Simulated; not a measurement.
Ribbons are cut from the relaxed HfO2 monolayer (P-3m1, bond 2.09 Å, gap on the mesh 4.86 eV); N counts dimer lines (armchair) or zigzag chains, and the edge energy is per length, the mean of both edges over the sheet.

Method: DFT PBEsol, scalar-relativistic, plane waves, PAW.

Cutoff 420 eV, Gaussian smearing of 0.05 eV, energies at zero smearing, symmetry of each start kept, no spin polarisation.

```tsv
start	atoms	k mesh	edge energy (eV/Å)	period (Å)	gap on the mesh (eV)
zigzag, N = 5	15	1×1×17	0.376	3.190	4.25
armchair, N = 5	15	1×1×6	0.521	5.585	3.82
```

Spin-orbit coupling is left out, which matters for the bands of heavy elements. The gap is read on a mesh, which can miss the band edges, so it can be too wide.

Edges run without spin may have a lower magnetic state.

Cost: 2 runs of about 21 core-minutes in all, on Intel Xeon Platinum 8488C (Sapphire Rapids) (shared hosts).